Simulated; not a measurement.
Input

```yaml
crystal:
  lattice:
    - [0.0, 2.6256114675, 2.6256114675]
    - [2.6256114675, 0.0, 2.6256114675]
    - [2.6256114675, 2.6256114675, 0.0]
  atoms:
    - { symbol: Na, position: [0.0, 0.0, 0.0] }
hamiltonian:
  xc: r2scan
  pseudopotentials:
    kind: paw
    paw:
      Na: "pseudopotentials/Na.paw"
basis:
  ecutwfc: 500
  fft_grid_basis: typed
kpoints:
  mp_grid: { grid: [12, 12, 12], shift: [0, 0, 0] }
magnetization:
  spin_polarized: false
scf:
  occupations: { method: fermi_dirac, width: 0.1 }
  lower_state_search: "off"
output:
  stress: true
```

Terminal output

```
Engine: dft, x86_64-unknown-linux-gnu
Pseudopotentials: kind: paw
Pseudopotential: Na, paw, valence charge 9, recommended cutoff 500 eV (meta_gga) 
Functional definition: r2SCAN
  parameter k0 = 0.174
  parameter k1 = 0.065
  parameter a1 = 4.9479
  exchange = r2scan_x(k0 = k0, k1 = k1, a1 = a1)
  correlation = r2scan_c
Crystal: 1 atoms, lattice volume = 36.201 Å³
Basis set: ecut = 500 eV, 941 PW (Γ), exchange–correlation on 120×120×120 points (64 copies of the dense FFT grid, shifted against one another)
Bands: 9, of which v1, the nominal top of the filled ones, is band 5 counted from 1 (4 counted from 0)
Symmetry: 48 space group operations
Space group: Fm-3m (ITA 225), of the structure as read, at distance tolerance 3.3e-5 Å
k-points: 72 of 1728
Non-local potential: Na, projectors of the file, l = 0: 3, l = 1: 2, l = 2: 1
PAW form: soft (Blöchl's): semilocal exchange-correlation on the pseudo side does not see the compensation charge
PAW frozen core: Na, regenerated for the run's functional (the file was generated under x = pbe(κ = 0.804, μ = 0.2195149727645171), c = pbe(β = 0.06672455060314922))
PAW one-centre angular grid: Na, 302 points (default); XC on 339 of its mesh's 2595 points in the sphere
Initial density: superposition of atomic densities (neutral atoms: chi_scale 0, normalization atom), corrected by the library's trained network
Initial wavefunctions: pseudopotential atomic-orbital guess
Functional: x = r2scan, c = r2scan; τ floored in thin density (d = 2e-4 eV/Å³)
SCF iter   1: F=-1488.617040 eV  HF=-1488.626072 eV  |F-HF|=9.03e-3  |Δ(HF+E_count)|=         —  Δρ=7.46e-3  dr2=8.86e-3  dr2_τ=1.23e-4  ethr=1.77e-3  ⟨swp⟩=5.0  Hψ=4228  notcnv=0
SCF iter   2: F=-1488.621358 eV  HF=-1488.621315 eV  |F-HF|=4.35e-5  |Δ(HF+E_count)|=   4.76e-3  Δρ=2.32e-3  dr2=1.03e-3  dr2_τ=3.27e-4  ethr=9.85e-5  ⟨swp⟩=2.0  Hψ=1840  notcnv=0  defer=1
SCF iter   3: F=-1488.621680 eV  HF=-1488.621609 eV  |F-HF|=7.16e-5  |Δ(HF+E_count)|=   2.94e-4  Δρ=5.37e-4  dr2=5.41e-5  dr2_τ=1.29e-5  ethr=1.14e-5  ⟨swp⟩=2.0  Hψ=975  notcnv=0  defer=1
SCF iter   4: F=-1488.621686 eV  HF=-1488.621686 eV  |F-HF|=1.92e-7  |Δ(HF+E_count)|=   7.76e-5  Δρ=3.22e-5  dr2=1.40e-7  dr2_τ=1.86e-8  ethr=6.01e-7  ⟨swp⟩=2.7  Hψ=989  notcnv=0  defer=1
iter 5 did not close the SCF: its close was put off for the readings that it lacked (scf_convergence_deferred on its scf_iter line)
SCF iter   5: F=-1488.621686 eV  HF=-1488.621686 eV  |F-HF|=5.27e-9  |Δ(HF+E_count)|=   1.02e-7  Δρ=3.53e-6  dr2=1.35e-9  dr2_τ=5.99e-10  ethr=1.56e-9  ⟨swp⟩=2.0  Hψ=976  notcnv=0  defer=1
SCF iter   6: F=-1488.621686 eV  HF=-1488.621686 eV  |F-HF|=5.28e-11  |Δ(HF+E_count)|=   6.22e-9  Δρ=2.70e-7  dr2=3.27e-11  dr2_τ=6.80e-13  ethr=1.51e-11  ⟨swp⟩=1.0  Hψ=1917  notcnv=0
SCF 1 converged in 6 iterations: F = -1488.621686 eV  dr2 = 3.27e-11
SCF converged after 6 iterations
Free energy (F): -1488.621686 eV
Harris-Foulkes:  -1488.621686 eV  (|F-HF|=5.28e-11)
Internal energy: -1488.607872 eV  (E = F + TS)
E sigma→0 (E₀):  -1488.614779 eV
Entropy (-TS):   -0.013814 eV (-13.814 meV/atom)
Fermi energy:    1.834283 eV
--- Per-component energies (eV) ---
  E_band       = -251.034765
  E_kinetic    = 120.206609
  E_local      = -1438.765975  (includes V_loc(G=0)·N_el)
  E_nonlocal   = 115.927138
  E_hartree    = 526.763949
  E_xc         = -35.784937
  E_vxc        = -53.835295  (∫ρ·V_xc dr)
  E_paw        = -267.746858  (= ΣΔE_a)
  E_vpaw       = -52.929253  (= ΣTr[D̂ρ^β])
  E_aug_tail   = -0.000001  (compensation charges beyond the density's cutoff)
  E_vtau       = 4.834077  (kinetic-family band-sum trace: ∫τ·v_τ [+ j·A + Jᵃ·Aᵃ] dr)
  E_ewald      = -509.181531
  E_core_change = -0.026267  (= ΣΔE_core)
  E_smearing   = -0.013814  (= −TS)
  E_closure    = 0.000000  (closes the sum)
  Σ components = -1488.621686   (vs F -1488.621686, Δ=0.00e0)
--- Stress (GPa, compression-positive) ---
        0.352594       0.000000      -0.000000
        0.000000       0.352594      -0.000000
       -0.000000       0.000000       0.352594
  P = ⅓ Tr σ = 0.3526 GPa (3.526 kbar)
```

Command:

```sh
dft run input.yaml --threads 1 --pin off --max-ram 3584MiB --backend cpu --events-out ev --progress --plain --runs-dir out
```

On 1 thread of Intel(R) Xeon(R) Platinum 8259CL CPU @ 2.50GHz (Skylake/Cascade Lake) (shared host) this took about 4.8 s of wall time and 4.7 s of CPU time.
